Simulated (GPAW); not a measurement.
The system is CrF2.

```
CELL_PARAMETERS angstrom
2.68209 -1.64417 0.00000
2.68209 1.64417 0.00000
-0.00264 0.00000 3.78231
ATOMIC_POSITIONS crystal
Cr 0.00000 0.00000 0.00000
F 0.68790 0.68790 0.28890
F 0.31210 0.31210 0.71110
```

The cell comes from a database or a generator and needn't be the stable form of this composition.

Program: GPAW 26.7.0. Alike in all runs: task single point; cell as given; k mesh 7 × 7 × 5; cutoff (eV) 800; smearing gaussian 0.05 eV.

Problem. Order these runs on this cell by their pressure, lowest first.
A. level PBEsol+U; potentials or basis PAW data sets generated in the run's folder for this functional, pw; spin collinear, ferromagnetic start; U Cr d U = 2 eV
B. level PBE+U; potentials or basis GPAW PAW data sets (gpaw-data 1.2.1), pw; spin off; U Cr d U = 2 eV
C. level PBE+U; potentials or basis GPAW PAW data sets (gpaw-data 1.2.1), pw; spin collinear, ferromagnetic start; U Cr d U = 6 eV

Solution. B (-1.0 GPa), A (2.6 GPa), C (11.5 GPa).

Caveats: a cell with one magnetic atom can't hold antiferromagnetic order, which such compounds often take (some runs).

Wall times with 3 atoms in the input: PBEsol+U single point, 2 min; PBE+U single point (2 runs), 2.2 min each. They ran on one thread of Arm Neoverse V1. This isn't a like-for-like benchmark. The hosts were shared, so the times are rough.
